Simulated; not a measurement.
**Gd₂SeO₂ in the Ce2O2S-type structure**

**The experiment.** The Crystallography Open Database holds a cell as deposited of trigonal Gd2SeO2 (space group P-3m1), temperature not stated (1960): a, c = 3.873, 6.854 Å, 17.81 Å³/atom.

Computed with an electronic-structure code (plane waves, PAW, 420 eV cutoff): HSE06, scalar-relativistic, collinear spin, 6×6×4 k-mesh, Gaussian smearing of 0.05 eV. The datasets are the program's generated set soft_2.

```
CELL_PARAMETERS angstrom
3.88881 0.00000 0.00000
-1.94440 3.36780 0.00000
0.00000 0.00000 6.87985
ATOMIC_POSITIONS crystal
Gd 0.33333 0.66667 0.28964
Gd 0.66667 0.33333 0.71036
O 0.33333 0.66667 0.62570
O 0.66667 0.33333 0.37430
Se 0.00000 0.00000 0.00000
```

The start was a prototype's sites filled with these elements; the Crystallography Open Database holds the compound in this structure.

Magnetic state: ferromagnetic, site spin moments Gd 6.88 μB.

The cell above was scaled in volume, with shape and fractional positions held, so the bulk modulus is an upper bound. Energies are counted from the cell above.

The volume is at zero pressure for this level.

```
V (Å³/atom)  ΔE (meV/atom)  P from the stress (GPa)
     17.300          11.61                     5.37
     17.660           2.80                     2.54
     18.021           0.00                     0.00
     18.381           2.59                    -2.30
     18.742          10.11                    -4.36
```

Problem. Do the energies and the pressures agree? Compare −ΔE/ΔV between neighbouring points (1 meV/Å³ = 0.1602 GPa) with the mean of their pressures.

Solution. 
| interval (Å³/atom) | −ΔE/ΔV (GPa) | mean P (GPa) |
| --- | --- | --- |
| 17.30 to 17.66 | 3.9 | 4.0 |
| 17.66 to 18.02 | 1.2 | 1.3 |
| 18.02 to 18.38 | -1.2 | -1.1 |
| 18.38 to 18.74 | -3.3 | -3.3 |
They differ by 0.04 GPa at most.

Problem. What do the two routes give for V0, B0 and B0′?

Solution. A third-order Birch–Murnaghan fit of the energies: V0 = 18.02 Å³/atom, B0 = 120 GPa, B0′ = 4.0. A polynomial of P in ln V, with B = −dP/d ln V at P = 0: V0 = 18.02 Å³/atom, B0 = 121 GPa, B0′ = 4.2.

B0·V0 = 120.3 GPa × 18.02 Å³ = 13.54 eV/atom sets the scale: near the minimum ΔE ≈ ½ B0 V0 x², with x = V/V0 − 1, and a pressure of 1.2 GPa squeezes the volume by about 1 %. At the ends of the curve: x = −4.0 % predicts 10.9 meV/atom and the run gives 11.6; x = +4.0 % predicts 10.8 meV/atom and the run gives 10.1. The lopsidedness is anharmonic: atoms resist being pushed together more than being pulled apart.

**Comparison.** The computed cell (3.889, 6.880 Å, 18.02 Å³/atom) differs from the database's by +1.2 % in volume, about +0.4 % in length. The static lattice lacks zero-point motion and thermal expansion, roughly 0.6 to 1.4 % in volume at 300 K (room temperature assumed) by Grüneisen's rule, γ·3k_BT/(B0·V0) with γ of 1 to 2.5, so this level's own overestimate is larger than the figure, nearer 1.8 to 2.6 %.

Under the hybrid only the volume was relaxed: the cell's shape and the atoms' positions come from a cheaper relaxation on a coarse mesh. Scalar-relativistic only: spin–orbit splittings of the heavy atoms' levels are missing. The run wasn't fully tested for a lower electronic state. Pressures of hybrids are less tightly converged. Site moments are of spin, integrated over atomic spheres. Only parallel moments were tried, so the real magnetic order may be another.

Run times: 5 of the runs behind this (HSE06 single point; inputs of 5 atoms) needed 1.7 to 14 min of wall time each (median 1.8 min), on 4 threads of Arm Neoverse V2. Launch command: `dft run input.yaml --threads 4 --pin off --max-ram 8192MiB --backend cpu --events-out ev --progress --plain --runs-dir out`. The hosts were shared, and the program was a development build.
